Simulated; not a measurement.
# Na$_{2}$TaAu, relaxation

Launch command:

```bash
dft run input.yaml --threads 2 --pin off --max-ram 2560MiB --backend cpu --events-out ev --progress --plain --runs-dir out
```

Input:

```yaml
crystal:
  lattice:
    - [4.345389, 3.63846, 0.0]
    - [4.345389, -3.63846, 0.0]
    - [0.0, 0.0, -5.5269]
  atoms:
    - { symbol: Na, position: [0.683, 0.963, 0.722] }
    - { symbol: Na, position: [0.317, 0.037, 0.222] }
    - { symbol: Na, position: [0.963, 0.683, 0.278] }
    - { symbol: Na, position: [0.037, 0.317, 0.778] }
    - { symbol: Au, position: [0.5052, 0.5052, 0.0] }
    - { symbol: Au, position: [0.4948, 0.4948, 0.5] }
    - { symbol: Ta, position: [0.2158, 0.7842, 0.75] }
    - { symbol: Ta, position: [0.7842, 0.2158, 0.25] }
  symmetry: { tolerance: 0.0003 }
kpoints:
  mp_grid: { grid: [5, 5, 5], shift: [0, 0, 0] }
magnetization:
  spin_polarized: false
scf:
  occupations: { method: gaussian, width: 0.0518 }
  lower_state_search: "off"
hamiltonian:
  pseudopotentials: { kind: paw }
  xc: r2scan
basis:
  ecutwfc: 500
  fft_grid_basis: typed
relax:
  max_steps: 40
  cell: { p_target: 0.0 }
  f_tol: 0.03
output:
  forces: true
  stress: true
  eigenvalues: true
  bader: true
  populations: true
  elf: true
  write_potential: true
  volumetric_format: npy
  dos:
    e_range: [-12, 8]
    de: 0.05
    projected: { site_lists: { Au: [Au], Na: [Na], Ta: [Ta] } }
checkpoint:
  read: saved_state
```

Origin of the cell: a known structure type with other elements, at an estimated volume, so it need not be a known compound.

The saved state is a converged single point of the same cell.

Excerpt of the output:

```
Pseudopotentials: kind: paw
Pseudopotential: Na, paw, valence charge 9, recommended cutoff 500 eV (meta_gga), Na.paw
Pseudopotential: Au, paw, valence charge 19, recommended cutoff 500 eV (meta_gga), Au.paw
Pseudopotential: Ta, paw, valence charge 13, recommended cutoff 500 eV (meta_gga), Ta.paw
Functional definition: r2SCAN
  exchange = r2scan_x(k0 = k0, k1 = k1, a1 = a1)
  correlation = r2scan_c
Crystal: 8 atoms, lattice volume = 174.766 Å³
Basis set: ecut = 500 eV, 4443 PW (Γ), exchange–correlation on 180×180×180 points (64 copies of the dense FFT grid, shifted against one another)
Bands: 60, of which v1, the nominal top of the filled ones, is band 50 counted from 1 (49 counted from 0)
Symmetry: 4 space group operations
[… 12 lines left out …]
Initial density: read from a saved state, or passed on in memory by an earlier SCF of this step, an earlier step, the calling program or the single point that the run made first
Functional: x = r2scan, c = r2scan; τ floored in thin density (d = 2e-4 eV/Å³)
SCF iter   1: F=-52161.358988 eV  HF=-52161.349650 eV  Δρ=2.58e-3  dr2=1.15e-2  dr2_τ=2.29e-3
SCF iter   2: F=-52161.366088 eV  HF=-52161.364757 eV  Δρ=1.55e-3  dr2=2.50e-3  dr2_τ=3.82e-4
SCF iter   3: F=-52161.366989 eV  HF=-52161.366743 eV  Δρ=8.01e-4  dr2=7.74e-4  dr2_τ=6.31e-5
SCF iter   4: F=-52161.367396 eV  HF=-52161.367327 eV  Δρ=3.33e-4  dr2=1.55e-4  dr2_τ=7.19e-6
SCF iter   5: F=-52161.367492 eV  HF=-52161.367484 eV  Δρ=1.27e-4  dr2=2.92e-5  dr2_τ=1.04e-6
SCF iter   6: F=-52161.367393 eV  HF=-52161.367393 eV  Δρ=4.20e-5  dr2=4.14e-6  dr2_τ=4.06e-7
SCF iter   7: F=-52161.367395 eV  HF=-52161.367395 eV  Δρ=1.75e-5  dr2=5.86e-7  dr2_τ=4.64e-8
SCF iter   8: F=-52161.367395 eV  HF=-52161.367395 eV  Δρ=6.91e-6  dr2=1.00e-7  dr2_τ=7.20e-9
SCF iter   9: F=-52161.367395 eV  HF=-52161.367395 eV  Δρ=2.34e-6  dr2=1.08e-8  dr2_τ=4.55e-10
relax step   1: F+E_penalty+E_count = -52161.367395 eV  Δ(F+E_penalty+E_count) = +0.000e0 eV  max|allowed force component| = 1.851e0 eV/Å  Δτ_max = 0.0000 Å  P = +6.944 GPa  Ω = 174.766 Å³  ( […]
relax step   2: F+E_penalty+E_count = -52162.186610 eV  Δ(F+E_penalty+E_count) = -8.192e-1 eV  max|allowed force component| = 2.264e-1 eV/Å  Δτ_max = 0.1333 Å  P = -0.122 GPa  Ω = 187.949 Å³ […]
relax step   3: F+E_penalty+E_count = -52162.666570 eV  Δ(F+E_penalty+E_count) = -4.800e-1 eV  max|allowed force component| = 6.392e-1 eV/Å  Δτ_max = 0.0901 Å  P = -0.926 GPa  Ω = 190.109 Å³ […]
relax step   4: F+E_penalty+E_count = -52163.456611 eV  Δ(F+E_penalty+E_count) = -7.900e-1 eV  max|allowed force component| = 1.105e0 eV/Å  Δτ_max = 0.1526 Å  P = -0.747 GPa  Ω = 185.075 Å³ […]
relax step   5: F+E_penalty+E_count = -52164.285351 eV  Δ(F+E_penalty+E_count) = -8.287e-1 eV  max|allowed force component| = 1.139e0 eV/Å  Δτ_max = 0.1957 Å  P = +0.225 GPa  Ω = 178.168 Å³ […]
relax step   6: F+E_penalty+E_count = -52164.837417 eV  Δ(F+E_penalty+E_count) = -5.521e-1 eV  max|allowed force component| = 7.480e-1 eV/Å  Δτ_max = 0.1948 Å  P = +0.863 GPa  Ω = 172.737 Å³ […]
relax step   7: F+E_penalty+E_count = -52165.339635 eV  Δ(F+E_penalty+E_count) = -5.022e-1 eV  max|allowed force component| = 7.013e-1 eV/Å  Δτ_max = 0.1954 Å  P = +0.611 GPa  Ω = 169.459 Å³ […]
relax step   8: F+E_penalty+E_count = -52165.856917 eV  Δ(F+E_penalty+E_count) = -5.173e-1 eV  max|allowed force component| = 6.052e-1 eV/Å  Δτ_max = 0.1948 Å  P = +0.524 GPa  Ω = 164.919 Å³ […]
relax step   9: F+E_penalty+E_count = -52166.266075 eV  Δ(F+E_penalty+E_count) = -4.092e-1 eV  max|allowed force component| = 3.552e-1 eV/Å  Δτ_max = 0.1950 Å  P = +1.292 GPa  Ω = 159.344 Å³ […]
relax step  10: F+E_penalty+E_count = -52166.376090 eV  Δ(F+E_penalty+E_count) = -1.100e-1 eV  max|allowed force component| = 3.419e-1 eV/Å  Δτ_max = 0.1999 Å  P = -2.311 GPa  Ω = 164.841 Å³ […]
relax step  11: F+E_penalty+E_count = -52166.546645 eV  Δ(F+E_penalty+E_count) = -1.706e-1 eV  max|allowed force component| = 1.763e-1 eV/Å  Δτ_max = 0.1950 Å  P = +1.142 GPa  Ω = 157.811 Å³ […]
relax step  12: F+E_penalty+E_count = -52166.709635 eV  Δ(F+E_penalty+E_count) = -1.630e-1 eV  max|allowed force component| = 1.058e-1 eV/Å  Δτ_max = 0.1927 Å  P = +0.322 GPa  Ω = 160.802 Å³ […]
[… 15 lines left out …]
relax step  28: F+E_penalty+E_count = -52167.166574 eV  Δ(F+E_penalty+E_count) = -1.199e-2 eV  max|allowed force component| = 3.588e-2 eV/Å  Δτ_max = 0.0294 Å  P = -0.000 GPa  Ω = 202.255 Å³ […]
relax step  29: F+E_penalty+E_count = -52167.167150 eV  Δ(F+E_penalty+E_count) = -5.756e-4 eV  max|allowed force component| = 3.057e-2 eV/Å  Δτ_max = 0.0103 Å  P = +0.082 GPa  Ω = 201.932 Å³ […]
relax step  30: F+E_penalty+E_count = -52167.167356 eV  Δ(F+E_penalty+E_count) = -2.057e-4 eV  max|allowed force component| = 6.510e-4 eV/Å  Δτ_max = 0.0048 Å  P = -0.003 GPa  Ω = 202.111 Å³ […]
relax step  31: F+E_penalty+E_count = -52167.227284 eV  Δ(F+E_penalty+E_count) = -5.993e-2 eV  max|allowed force component| = 8.593e-4 eV/Å  Δτ_max = 0.0000 Å  P = +0.367 GPa  Ω = 202.111 Å³  stress off target by 1.06e0 GPa […]
relax step  32: F+E_penalty+E_count = -52167.258992 eV  Δ(F+E_penalty+E_count) = -3.171e-2 eV  max|allowed force component| = 3.836e-2 eV/Å  Δτ_max = 0.0210 Å  P = +0.129 GPa  Ω = 207.099 Å³ […]
relax step  33: F+E_penalty+E_count = -52167.287448 eV  Δ(F+E_penalty+E_count) = -2.846e-2 eV  max|allowed force component| = 2.041e-2 eV/Å  Δτ_max = 0.0486 Å  P = +0.226 GPa  Ω = 211.551 Å³ […]
relax step  34: F+E_penalty+E_count = -52167.310965 eV  Δ(F+E_penalty+E_count) = -2.352e-2 eV  max|allowed force component| = 1.426e-2 eV/Å  Δτ_max = 0.0476 Å  P = +0.210 GPa  Ω = 216.028 Å³ […]
relax step  35: F+E_penalty+E_count = -52167.327345 eV  Δ(F+E_penalty+E_count) = -1.638e-2 eV  max|allowed force component| = 1.252e-2 eV/Å  Δτ_max = 0.0492 Å  P = +0.158 GPa  Ω = 220.550 Å³ […]
relax step  36: F+E_penalty+E_count = -52167.335164 eV  Δ(F+E_penalty+E_count) = -7.819e-3 eV  max|allowed force component| = 9.142e-3 eV/Å  Δτ_max = 0.0529 Å  P = +0.074 GPa  Ω = 225.082 Å³ […]
relax step  37: F+E_penalty+E_count = -52167.333808 eV  Δ(F+E_penalty+E_count) = +1.357e-3 eV  max|allowed force component| = 2.614e-2 eV/Å  Δτ_max = 0.0077 Å  P = -0.240 GPa  Ω = 226.780 Å³ […]
relax step  38: F+E_penalty+E_count = -52167.335166 eV  Δ(F+E_penalty+E_count) = -1.491e-6 eV  max|allowed force component| = 4.789e-3 eV/Å  Δτ_max = 0.0030 Å  P = +0.007 GPa  Ω = 225.613 Å³ […]
relax step  39: F+E_penalty+E_count = -52167.343022 eV  Δ(F+E_penalty+E_count) = -7.856e-3 eV  max|allowed force component| = 4.790e-3 eV/Å  Δτ_max = 0.0000 Å  P = +0.007 GPa  Ω = 225.613 Å³  stress off target by 3.47e-2 GPa […]
SCF 39 converged in 10 iterations: F = -52167.343022 eV  dr2 = 4.89e-12
basis re-selected at this cell: Δ(F+E_penalty+E_count) = -7.856e-3 eV, ΔP = -0.001 GPa vs the last step (what re-selecting the basis moved, of the pressure what is left beyond the Pulay corre […]
SCF converged after 10 iterations
Free energy (F): -52167.343022 eV
Harris-Foulkes:  -52167.343022 eV  (|F-HF|=7.28e-12)
Internal energy: -52167.333509 eV  (E = F + TS)
E sigma→0 (E₀):  -52167.338265 eV
Entropy (-TS):   -0.009513 eV (-1.189 meV/atom)
Fermi energy:    7.117283 eV
--- Per-component energies (eV) ---
  E_band       = -2348.100561
  E_kinetic    = 2420.432469
  E_local      = -18406.854742  (includes V_loc(G=0)·N_el)
  E_nonlocal   = 637.435193
  E_hartree    = 7693.206595
  E_xc         = -988.256235
  E_vxc        = -1275.750114  (∫ρ·V_xc dr)
  E_paw        = -37373.783692  (= ΣΔE_a)
  E_vpaw       = -1195.371681  (= ΣTr[D̂ρ^β])
  E_aug_tail   = 0.001562  (compensation charges beyond the density's cutoff)
  E_vtau       = 85.593695  (kinetic-family band-sum trace: ∫τ·v_τ [+ j·A + Jᵃ·Aᵃ] dr)
  E_ewald      = -6147.544380
  E_core_change = -1.970277  (= ΣΔE_core)
  E_smearing   = -0.009513  (= −TS)
  Σ components = -52167.343022   (vs F -52167.343022, Δ=0.00e0)
--- Forces (eV/Å), atoms counted from 1 ---
  atom   1  Na     0.000129    -0.000029     0.000002
  atom   2  Na    -0.000129     0.000029     0.000002
  atom   3  Na     0.000129     0.000029    -0.000002
  atom   4  Na    -0.000129    -0.000029    -0.000002
  atom   5  Au     0.000003     0.000000     0.000000
  atom   6  Au    -0.000003     0.000000     0.000000
  atom   7  Ta     0.000000    -0.004790     0.000000
  atom   8  Ta     0.000000     0.004790     0.000000
  max |Σ_I F_I| component: 0.00e0 eV/Å
--- Stress (GPa, compression-positive) ---
        0.034668       0.000000       0.000000
        0.000000      -0.011189       0.000000
        0.000000       0.000000      -0.003291
  P = ⅓ Tr σ = 0.0067 GPa (0.067 kbar)
--- Relaxed structure (36 steps of the walk, 35 accepted, 3 SCFs on fresh bases) ---
  F+E_penalty+E_count = -52167.343022 eV   max|allowed force component| = 4.790e-3 eV/Å   (the final SCF, on the basis selected at the relaxed cell)
  cell:  # Å, volume = 225.6132 Å³
    - [8.666750, 2.466834, 0.0]
    - [8.666750, -2.466834, 0.0]
    - [0.0, 0.0, -5.276407]
  atoms:
    - { symbol: Na, position: [0.553889, 1.129607, 0.750000] }
    - { symbol: Na, position: [0.446111, -0.129607, 0.250000] }
    - { symbol: Na, position: [1.129607, 0.553889, 0.250000] }
    - { symbol: Na, position: [-0.129607, 0.446111, 0.750000] }
    - { symbol: Au, position: [0.500000, 0.500000, -1.596e-19] }
    - { symbol: Au, position: [0.500000, 0.500000, 0.500000] }
    - { symbol: Ta, position: [0.009661, 0.990339, 0.750000] }
    - { symbol: Ta, position: [0.990339, 0.009661, 0.250000] }
--- Löwdin populations: 8 sites ---
  site symbol       q [e]
     0     Na      8.7599
     1     Na      8.7599
     2     Na      8.7599
     3     Na      8.7599
     4     Au     18.7747
     5     Au     18.7747
     6     Ta     13.2541
     7     Ta     13.2541
  spilling = 0.009029 (of n_electrons = 100.000000)
--- Bader charges: 8 sites ---
  site symbol  charge [e]  shift [e] shared [e]
     0     Na      0.5066     0.0000     0.5036
     1     Na      0.5066     0.0000     0.5036
     2     Na      0.5066     0.0000     0.5036
     3     Na      0.5066     0.0000     0.5036
     4     Au     -1.2126     0.0009    -1.2126
     5     Au     -1.2126     0.0009    -1.2126
     6     Ta      0.2055     0.0008     0.2055
     7     Ta      0.2055     0.0008     0.2055
  maxima off the nuclei: 4, with 0.0121 electrons
  on the straight line to a nucleus their density falls by 1.3e-4 of itself; PAW files or a low cutoff
  can make one that falls by little (a run on other files and one at a higher cutoff tell): if they did, read the shared
  charge, to which what the maxima have on the atom's side is counted
  estimated error of the sums over rays = 5.4e-4 e
```

The starting structure.

Space group C222_1 (No. 20); the run's cell has a = 5.668 Å, b = 5.668 Å, c = 5.527 Å, α = 90.00°, β = 90.00°, γ = 79.88°. Shortest distances: Au–Ta 2.49 Å, Au–Au 2.76 Å, Na–Ta 3.00 Å, Na–Na 3.09 Å, Au–Na 3.26 Å.

After:

Space group Cmcm (No. 63); the run's cell has a = 9.011 Å, b = 9.011 Å, c = 5.276 Å, α = 90.00°, β = 90.00°, γ = 31.78°. Shortest distances: Au–Au 2.64 Å, Ta–Ta 2.64 Å, Au–Ta 2.76 Å, Na–Ta 3.11 Å, Au–Na 3.22 Å, Na–Na 3.37 Å.

| Property | Result |
| --- | --- |
| Free energy lowered by | 747.0 meV/atom |
| Volume change | 29.09 % |
| Final pressure | 0.01 GPa |
| Relaxation steps listed | 39 |

Caveats: no dispersion correction, so spacings can come out too large where layers or molecules are weakly bound; no moments, though an odd count or open d shells may carry them; no spin-orbit coupling, though heavy elements are present; the relaxation held the start's symmetry, so the end may be a saddle point.

The run took 1700 s of wall time on 2 CPU thread(s) of a shared host, from a saved density.
